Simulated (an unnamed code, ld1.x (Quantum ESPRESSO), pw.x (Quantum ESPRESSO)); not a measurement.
scandium (Sc): does the TM potential hold in the solid?

- Element: Sc
- Generator: ld1.x (Quantum ESPRESSO) 7.5
- Type: norm-conserving Troullier–Martins (Kleinman–Bylander form)
- Functional: PBEsol
- Relativity: scalar-relativistic
- Frozen core: [Ar]
- Valence charge: 3
- Reference configuration: 3d1 4s2 4p0
- Partial waves: 4s (bound): rc 2.80 bohr; 4p (bound, empty): rc 4.10 bohr; 3d (bound): rc 2.20 bohr
- Local potential: all-electron potential smoothed inside 2.40 bohr (lloc = -1)
- Core correction: a·sin(br)/r model core inside 1.85 bohr

Atomic tests: cutoffs needed: 40 Ry and 50 Ry (the cutoffs (Ry, on a coarse ladder) from which the occupation-weighted sum of valence levels, in a spherical-Bessel basis at the reference potential, stays within 10 and 1 mRy of its value at 400 Ry); ghost test: no extra level below or beside the all-electron valence levels (s, p, d, f tested) (spherical-Bessel basis up to 400 Ry, 20 bohr box); configuration tests: 2 of 7 tests not solved or not reliable.

Crystal test: fcc Sc in pw.x 7.5, no spin, 12³ k-points, Fermi–Dirac smearing 0.01 Ry, cutoffs 60/240 Ry. The reference is all-electron LAPW (unnamed code) with the same functional, mesh and smearing; V0 and B0 come from Birch–Murnaghan fits to the pressures at five volumes. Errors are pseudo minus all-electron; Δ is the rms difference of the E(V) curves that follow from these fits, minima aligned, over ±6 % about the mean V0. Mesh and smearing are coarse, so the numbers serve the comparison and aren't converged zero-temperature values; the lattice is a test structure that the element need not adopt.

```tsv
V (Å³/atom)	P all-electron (GPa)	P pseudo (GPa)
22.593	2.97	2.07
23.187	1.42	0.51
23.782	0.02	-0.89
24.377	-1.24	-2.15
24.971	-2.38	-3.28
```

All-electron: a0 = 4.566 Å (V0 = 23.79 Å³/atom), B0 = 53.1 GPa.

Pseudopotential: mean pressure error (GPa): -0.91; a0 (Å): 4.540; a0 error (%): -0.56; B0 error (%): +5.3; Δ (meV/atom): 4.7. The largest radius (4.10 bohr) exceeds half the bond length (3.05 bohr), so the spheres overlap, which is one possible source of error among others. This is a poor potential for the solid. Atomic configuration tests: 2 of 7 tests not solved or not reliable. The logarithmic derivative shows an extra or strongly shifted pseudo pole above the reference energy (s near 0.15 Ry, p near 1.64 Ry).

Q: At the middle volume, how do free energy and pressure move when the wave cutoff is lowered (ecutrho kept at four times it)?

A:

| cutoff (Ry) | shift of F (meV/atom) | shift of P (GPa) |
| --- | --- | --- |
| 27 | +1181.0 | -20.04 |
| 36 | +193.5 | -6.96 |
| 48 | +5.5 | -0.42 |

The run at the middle volume (72 k-points, 8 iterations) took about 6.7 s on one core of a shared host (Neoverse-V1, 32 threads, 247 GiB, load 22).
